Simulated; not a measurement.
# A decomposition energy, worked out: Nb3Te8Mo

All numbers below come from DFT PBE, scalar-relativistic, plane waves, PAW. All cells share a 420 eV cutoff and Γ-centred k meshes spaced at most about 0.3 Å⁻¹ (about 0.25 or finer for metals, 2π included). No spin polarisation.

Formation energies are uncorrected and refer to the elements' standard structures at the same level.

Temperature and zero-point effects are left out. Weakly bound directions are ill-defined at this level, which has no dispersion term (Nb3Te8Mo P-3m1, Te2Mo P6_3/mmc, NbTe2 C2/m). Spin–orbit coupling, which can matter for Te, is left out. The reference form of Te is held partly by dispersion forces, which this level lacks.

A trial structure of Nb3Te8Mo (reached from: Nb/Mo ordered on a cell of NbTe2; relaxed: space group P-3m1 (No. 164), a = 3.646 Å, c = 29.927 Å) has a formation energy of -0.336 eV/atom. At its composition the lowest mixture among the elements and 10 reference phases computed alike (others may be missing) consists of these:

| phase | source | ΔE_f (eV/atom) |
| --- | --- | --- |
| Te2Mo (P6_3/mmc) | Materials Project | -0.267 |
| NbTe2 (C2/m) | COD | -0.462 |

Question: Write the balanced decomposition and find its energy per atom, per formula unit and per mole of formula units.

Answer: Balancing Nb, Te and Mo gives Nb3Te8Mo → Te2Mo + 3 NbTe2. The left side holds 12 atoms, and the products take 3/12 (Te2Mo) and 9/12 (NbTe2) of them. The mixture therefore lies at 3/12 × (-0.267) + 9/12 × (-0.462) = -0.413 eV/atom. The reaction energy is -0.413 − (-0.336) = -0.077 eV/atom. Times 12 atoms that is -0.924 eV per Nb3Te8Mo, and times 96.485 it is -89 kJ per mole of Nb3Te8Mo. Decomposition is downhill, so the trial structure is unstable against this mixture.
